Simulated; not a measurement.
**Structures of TePt3: which is lowest?**

Plane-wave DFT with scalar-relativistic PAW potentials, cutoff 420 eV, Γ-centred meshes chosen by cell and gap, Gaussian smearing with energies taken to zero width. Every cell was relaxed (cell and atoms) in a run of its own, within the symmetry of its start. Functional: PBE.

Relaxed structures (starts from databases or built by putting these elements on another compound's sites):
A. Pm-3n, 8 atoms in the computed cell, a = 5.246 Å; sites (symmetry × multiplicity) Te m-3. × 2, Pt -4m.2 × 6; start: built
B. Cmmm, 8 atoms in the computed cell, a = 5.500 Å, b = 5.654 Å, c = 9.342 Å; sites (symmetry × multiplicity) Te mm2 × 4, Pt ..2/m × 4 + m2m × 4 + mm2 × 4; start: built
C. P6_3/mmc, 8 atoms in the computed cell, a = 5.694 Å, c = 5.006 Å; sites (symmetry × multiplicity) Te -6m2 × 2, Pt mm2 × 6; start: built
D. Pm-3m, 4 atoms in the computed cell, a = 4.130 Å; sites (symmetry × multiplicity) Te m-3m × 1, Pt 4/mm.m × 3; start: built

Question: Rank them by energy. Could pressure change the order?

Answer:
```tsv
structure	group	E − E(lowest) (meV/atom)	V (Å³/atom)	gap on mesh (eV)
B	Cmmm	0.0	18.16	0.00
C	P6_3/mmc	138	17.57	0.00
D	Pm-3m	195	17.61	0.00
A	Pm-3n	258	18.04	0.00
```

B is lowest, 138 meV/atom under C. C is denser by 0.58 Å³/atom, so pressure favours it: ΔE/ΔV, with ΔE in eV and 1 eV/Å³ = 160.2 GPa, gives about 38 GPa for equal enthalpy if both cells were rigid; at such pressures compression changes ΔV much, so this is a scale only. Other structures may lie lower than all of these, and vibrations aren't counted.

Spin-orbit coupling is left out, which matters for the bands of heavy elements.

Cost: 4 timed runs behind this (PBE cell relaxation; inputs of 4 to 8 atoms) needed 26 s to 7.1 min of wall time each, on one thread of various AMD EPYC, Arm Neoverse and Intel Xeon processors. Launch command: `dft run input.yaml --threads 1 --pin off --max-ram 2560MiB --backend cpu --events-out ev --progress --plain --runs-dir out`. The hosts were shared, so the times are rough. The program was a development build.
